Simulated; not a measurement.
## A P vacancy in zincblende InP, 63 atoms, charge +3

All numbers come from an electronic-structure code (PAW, plane waves, no spin–orbit coupling) at the single k point (¼, ¼, ¼) without its symmetry partners. The atoms were relaxed with PBEsol in a fixed cell; other functionals are single points on those atoms unless said otherwise. The valence top and gap of the host come from its small cell on a dense mesh, with the band extrema sought between the mesh points, lined up by the mean potential, PBEsol gap 0.57 eV, HSE06 gap 1.44 eV. The charge correction uses an assumed dielectric constant of 12.5.

Relaxed structure:

```
In P
1.0
    11.75602    0.00000    0.00000
     0.00000   11.75602    0.00000
     0.00000    0.00000   11.75602
In P
32 31
Direct
  0.00070 0.00065 0.00092
  0.00158 0.00165 0.49897
  0.00160 0.49864 0.00186
  0.00318 0.50002 0.50036
  0.49860 0.00162 0.00189
  0.50000 0.00316 0.50034
  0.50003 0.50000 0.00341
  0.47259 0.47263 0.47294
  0.24948 0.24943 0.00040
  0.24758 0.24766 0.49848
  0.24822 0.75080 0.00228
  0.24637 0.74929 0.50045
  0.75076 0.24825 0.00222
  0.74930 0.24638 0.50043
  0.75025 0.75026 0.00437
  0.77698 0.77700 0.47388
  0.24945 0.00014 0.24969
  0.24820 0.00197 0.75110
  0.24758 0.49827 0.24787
  0.24634 0.50015 0.74961
  0.75077 0.00193 0.24851
  0.75024 0.00410 0.75060
  0.74923 0.50011 0.24662
  0.77698 0.47362 0.77726
  0.00013 0.24946 0.24973
  0.00194 0.24822 0.75104
  0.00191 0.75079 0.24848
  0.00409 0.75029 0.75066
  0.49825 0.24760 0.24782
  0.50013 0.24639 0.74957
  0.50013 0.74924 0.24668
  0.47356 0.77697 0.77727
  0.12497 0.12503 0.12530
  0.12468 0.12464 0.62496
  0.12460 0.62471 0.12489
  0.12434 0.62481 0.62510
  0.62471 0.12460 0.12489
  0.62479 0.12438 0.62506
  0.62476 0.62479 0.12465
  0.37430 0.37433 0.12486
  0.37189 0.37195 0.62845
  0.37453 0.87497 0.12511
  0.37228 0.87675 0.62132
  0.87494 0.37452 0.12510
  0.87671 0.37229 0.62128
  0.87564 0.87571 0.12571
  0.87744 0.87739 0.62966
  0.37432 0.12457 0.37458
  0.37452 0.12477 0.87525
  0.37193 0.62816 0.37224
  0.37226 0.62102 0.87705
  0.87496 0.12477 0.37479
  0.87567 0.12551 0.87595
  0.87669 0.62101 0.37255
  0.87739 0.62933 0.87771
  0.12452 0.37436 0.37458
  0.12477 0.37446 0.87528
  0.12477 0.87498 0.37478
  0.12552 0.87567 0.87596
  0.62813 0.37195 0.37225
  0.62101 0.37231 0.87698
  0.62098 0.87677 0.37258
  0.62930 0.87741 0.87770
```

Chemical potentials μ are those of reference phases of the elements at zero temperature by the same functional (the usual solids, diamond for C, grey Sn, and the molecules H2, N2, O2, F2, Cl2, Br2 and S8).

| functional | E(defect) − E(host) − Σ nμ + q·E_VBM (eV) | monopole (eV) | alignment (eV) | formation energy at E_F = VBM (eV) | moment (μB) | wall time, shared host |
| --- | --- | --- | --- | --- | --- | --- |
| PBEsol | 1.82 | 1.25 | -0.74 | 2.33 | 0 (no spin) | 6.5 s on NVIDIA GB200 (relaxation) |
| HSE06 | 0.93 | 1.25 | -0.70 | 1.48 | 0 (no spin) | 27 s on NVIDIA GB200 |

(1) How does the monopole term follow by hand for this cubic cell?

HSE06 one-electron levels near the gap (the ten most localised at most), from the host's valence top, not corrected for the charge's images:

| level (eV) | spin | filling | atoms sharing it | element of the atom with most weight |
| --- | --- | --- | --- | --- |
| -0.17 | both | 2.00 | 44.6 | spread |
| -0.17 | both | 2.00 | 44.6 | spread |
| 1.65 | both | 0.00 | 12.4 | In |

All elements are taken at their own reference at once; growth conditions shift these energies, within the limits that competing phases set.

One k point and a cell of this size can leave errors of several tenths of an eV in such numbers.

Answers

(1) q²·α·e²/(4πε₀)/(2εL) with the Madelung constant α = 2.837 and e²/4πε₀ = 14.40 eV·Å: 9 × 2.837 × 14.40 / (2 × 12.5 × 11.756) = 1.25 eV.

The four In atoms around the vacancy move outward, away from the empty site. Removing P leaves four In dangling bonds that share three electrons in the neutral state, and the +3 charge takes all of them. With nothing left to pay for In–In bonding across the void, each In atom can flatten towards the plane of its three remaining P neighbours, an sp²-like arrangement that leaves an empty, largely p-like orbital pointing into the vacancy. This rehybridisation, helped by repulsion between the exposed cations, probably pushes the empty In-derived level upward. Its position near the conduction edge doesn't settle whether it is a gap state or a resonance. The filled, spread-out levels look like host valence states rather than vacancy orbitals.

The lower formation energy in HSE06 probably reflects in large part a deeper valence top, whose shift counts three times at this charge. The cost of the +3 state rises steeply with the Fermi level, but without the other charge states the results don't show where, or whether, it is the preferred one.
